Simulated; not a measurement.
YSi2: pressure and energy above given cell against volume ratio

Results calculated with an electronic-structure code, not measured. Plane-wave density functional theory, PAW datasets, Gaussian smearing 0.05 eV: equation of state, the given cell scaled in volume with shape and atoms relaxed at each volume.

The cell before it is scaled or strained (space group P6/mmm, No. 191):
```
cell vectors (Å)
   4.1059     0.0000     0.0000
  -2.0529     3.5558     0.0000
   0.0000     0.0000     3.9554
atoms (fractions of the cell vectors)
Y   0.00000  0.00000  0.00000
Si  0.33330  0.66670  0.50000
Si  0.66670  0.33330  0.50000
```

Settings of every row: paw set soft_2; functional PBE; spin treatment none; moment partition spheres; spin axis none; wave cutoff 420 eV; k mesh 10x10x8; symmetry use detected.

Atom hubbard u: 0 on all atoms.

```csv
row,volume ratio,V (Å³/atom),pressure (GPa),energy above given cell (meV per atom)
1,0.945,18.19,5.385,16.75
2,0.96,18.479,?,?
3,0.98,18.864,1.753,2.06
4,1,19.249,0,0
5,1.02,19.634,-1.588,1.86
6,1.04,20.019,-3.011,7.33
7,1.07,20.597,-4.852,21.59
8,1.1,21.174,-6.385,41.83
```

Question: what pressure and energy above given cell should row 2 give?

Worked fit of pressure. Take u = (V_r/V)^(2/3) − 1 with V_r = 19.634 Å³ an atom, which is twice the finite (Eulerian) strain; such expansions in the strain, on which the Birch-Murnaghan equation of state is built, carry the rest volume and the bulk modulus. The shown rows have u = 0.05225, 0.02703, 0.01329, 0, -0.01286, -0.03142, -0.04909. Least squares give pressure = −1.594 + 114.917 × u + 354.46 × u² GPa; a straight line predicts inner rows, each left out in turn, worse (root mean square 0.31 against 0.012 GPa). The rows lie off it by 0.007, -0.018, 0.004, 0.006, 0.002, 0.003, -0.004 (root mean square 0.0081 GPa). The pressure vanishes at u = 0.0133, or V = 19.25 Å³ an atom, and there the bulk modulus with shape and atoms relaxed is B = −V dP/dV = (2/3)(1 + u) dP/du = 84 GPa. The withheld row has u = 0.04125, so the fit gives −1.594 + 114.917 × (0.04125) + 354.46 × (0.04125)² = 3.749 GPa.

The calculation gave 3.74 GPa. The fit lies 0.009 GPa (0.076 % of the column's range) above it; its largest miss of a shown row is 0.018 GPa.

Worked fit of energy above given cell. Take u = (V_r/V)^(2/3) − 1 with V_r = 19.634 Å³ an atom, which is twice the finite (Eulerian) strain; such expansions in the strain, on which the Birch-Murnaghan equation of state is built, carry the rest volume and the bulk modulus. The shown rows have u = 0.05225, 0.02703, 0.01329, 0, -0.01286, -0.03142, -0.04909. Least squares give energy above given cell = 1.878 − 287.85 × u + 10835.6 × u² + 2337 × u³ meV per atom; a parabola predicts inner rows, each left out in turn, worse (root mean square 0.091 against 0.052 meV per atom). The rows lie off it by 0.00, 0.00, 0.03, -0.02, -0.04, 0.04, -0.01. Its lowest point lies at u = 0.0132, or V = 19.25 Å³ an atom, and the curvature there gives the bulk modulus with shape and atoms relaxed, B = (4/9)(1 + u)² E″(u)/V = 83 GPa. The withheld row has u = 0.04125, so the fit gives 1.878 − 287.85 × (0.04125) + 10835.6 × (0.04125)² + 2337 × (0.04125)³ = 8.61 meV per atom.

The calculation gave 8.53 meV per atom. The fit lies 0.08 meV per atom (0.19 % of the column's range) above it; its largest miss of a shown row is 0.04 meV per atom.

Wall times with 3 atoms in the input, where recorded: PBE fixed-volume relaxation (7 runs), 5 to 6.5 s each; PBE single point, 14 s. They ran on 2 threads of Arm Neoverse V1. Launch command: `dft run input.yaml --threads 2 --pin off --max-ram 2662MiB --backend cpu --events-out ev --progress --plain --runs-dir out`. Each time covers all that its run computed. The hosts were shared, and the program was a development build.
